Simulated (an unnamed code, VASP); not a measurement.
## Cr in VASP and in the unnamed code

```
Cr
1.0
     2.30762    0.00000    0.00000
     0.00000    2.30762    0.00000
     0.00000    0.00000    2.30762
Cr
1
Direct
  0.00000 0.00000 0.00000
```

Alike in both runs: functional PBEsol; k mesh 24 × 24 × 24; occupations gaussian, width 0.1 eV; no spin polarisation.

The unnamed code relaxed the structure, and its values are those at the end. VASP's run is a single point on that final structure, the one shown.

|  | VASP | unnamed code |
| --- | --- | --- |
| version | VASP 6.6.1 | unnamed code |
| potentials or method | VASP PAW PBE potentials, release 64 (Cr_pv) | scalar-relativistic, plane waves, PAW |
| plane-wave cutoff (eV) | 520 | 420 |
| valence electrons in the cell | 12 | 14 |

|  | VASP | unnamed code | unnamed code less VASP |
| --- | --- | --- | --- |
| gap on the k mesh at the Fermi level (eV) | none | none | - |
| pressure (GPa) | -0.1 | 0.0 | +0.14 |

A gap of «none» marks a metal or a gap that the smearing closes. The two sets of potentials don't hold the same shells in valence.

Caveats: the PAW data sets were made with another functional, which shifts forces and pressure a little (VASP); the run has no spin polarisation. Spin polarisation is off, so any magnetic state and its effect on volume and gap are missing.
